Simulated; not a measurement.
BiF3 (Fm-3m): G0W0 and the treatment of frequencies and band sums

```cif
data_structure
_symmetry_space_group_name_H-M 'P 1'
_symmetry_Int_Tables_number 1
_cell_length_a 4.1436
_cell_length_b 4.1436
_cell_length_c 4.1436
_cell_angle_alpha 60.000
_cell_angle_beta 60.000
_cell_angle_gamma 60.000
_cell_volume 50.31
loop_
_atom_site_label
_atom_site_type_symbol
_atom_site_fract_x
_atom_site_fract_y
_atom_site_fract_z
_atom_site_occupancy
Bi1 Bi 0.00000 0.00000 0.00000 1
F1 F 0.25000 0.25000 0.25000 1
F2 F 0.50000 0.50000 0.50000 1
F3 F 0.75000 0.75000 0.75000 1
```

Held fixed:

```yaml
orbitals: PBE
datasets: soft PAW set, first generation
k_mesh: 4×4×4
response_cutoff: 200 eV
wave_cutoff: 420 eV
spin-orbit_coupling: off
```

The gap is read from k = (0.25, -0.5, -0.25) to k = (0, 0.25, 0.25), linearised, between the Kohn-Sham band edges among the points solved. The direct gap is read between the top filled and lowest empty Kohn-Sham band at Γ. ε∞ is the electronic dielectric constant on this mesh. Runs with cut sums weigh the q → 0 term analytically. The completed-sum build treats it its own way, which on a coarse mesh shifts the gap as well.

(1) Taking contour deformation, sums cut at 324 empty bands as the reference, which of the others (plasmon pole fitted at 26.69i eV, sums cut at 324 empty bands; contour deformation, 132 empty bands and completed sums (trial build, its own q → 0 term)) gives the gap farthest from it?

Results:

(1) Farthest from contour deformation, sums cut at 324 empty bands in the G0W0 gap: contour deformation, 132 empty bands and completed sums (trial build, its own q → 0 term) (+0.43 eV). The nearest differs by 0.016 eV.

```tsv
treatment	KS gap (eV)	G0W0 gap (eV)	direct at Γ (eV)	ε∞
contour deformation, sums cut at 324 empty bands	3.82	5.26	8.24	4.6
plasmon pole fitted at 26.69i eV, sums cut at 324 empty bands	3.82	5.24	8.44	4.6
contour deformation, 132 empty bands and completed sums (trial build, its own q → 0 term)	3.82	5.69	8.36	4.6
```

Soft PAW datasets can miss an all-electron G0W0 gap by more than 5 %. The cell is a model at fixed atoms and needn't be the relaxed known crystal. Points k are given in fractions of the reciprocal vectors. The mesh is coarse, so these are values at the stated settings, not converged ones. Band sums or response are cut, so the gap isn't at its basis limit. The gap is read on the mesh, and the crystal's band edges can lie off it. Meshes this coarse can overestimate the dielectric constant by a tenth and more.
